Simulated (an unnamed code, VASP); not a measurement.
## Two plane-wave programs on TiSe

INCAR

```
ALGO = Normal
EDIFF = 1E-7
ENCUT = 520
GGA = PE
ISIF = 2
ISMEAR = -1
LASPH = True
LCHARG = False
LREAL = False
LWAVE = False
NBANDS = 16
NELM = 100
PREC = Accurate
SIGMA = 0.05
```

File KPOINTS:

```
k-points
0
Gamma
  8 8 8
```

POSCAR

```
TiSe
1.0
    0.0000000000      3.1235539419      3.1235539419
    3.1235539419      0.0000000000      3.1235539419
    3.1235539419      3.1235539419      0.0000000000
Ti Se
1 1
Direct
    0.0000000000      0.0000000000      0.0000000000
    0.2500000000      0.2500000000      0.2500000000
```

Contents of input.yaml:

```yaml
crystal:
  lattice:
    - [0.0, 3.1235539419, 3.1235539419]
    - [3.1235539419, 0.0, 3.1235539419]
    - [3.1235539419, 3.1235539419, 0.0]
  atoms:
    - { symbol: Ti, position: [0.0, 0.0, 0.0] }
    - { symbol: Se, position: [0.25, 0.25, 0.25] }
hamiltonian:
  xc: pbe
  pseudopotentials: { kind: paw }
kpoints:
  mp_grid: { grid: [8, 8, 8] }
scf:
  occupations: { method: fermi_dirac, width: 0.05 }
output:
  forces: true
  stress: true
  eigenvalues: true
```

Change from the starting cell: volume scaled by 1.02.

Alike in both runs: task single point; functional PBE; k mesh 8 × 8 × 8; occupations fermi-dirac, width 0.05 eV; no spin polarisation.

```csv
,VASP,unnamed code
version,VASP 6.6.1,unnamed code
potentials or method,"VASP PAW PBE potentials, release 64 (Ti_sv, Se)",unnamed-code PAW
plane-wave cutoff (eV),520,420
valence electrons in the cell,18,28
```

The unnamed code gave:

| Quantity | Value |
| --- | --- |
| gap on the k mesh at the Fermi level (eV) | none |
| pressure (GPa) | -10.3 |

Task: What did VASP give for the same quantities?

Result: gap on the k mesh at the Fermi level (eV): none; pressure (GPa): -10.2.

A gap of «none» marks a metal or a gap that the smearing closes. The functional is the same, so the differences come from potentials, cutoffs and numerics. The two sets of potentials don't hold the same shells in valence.

Cost of the runs:

- unnamed code: 1.9 s of wall time on 1 thread of an Intel Xeon at 2.3 GHz, started by `dft run input.yaml --threads 1 --pin off --max-ram 3584MiB --backend cpu --events-out ev --progress --plain --runs-dir out`.

Each run was timed once on a shared host, so it is rough. A time includes anything else that the run computed. The unnamed code was a development build.
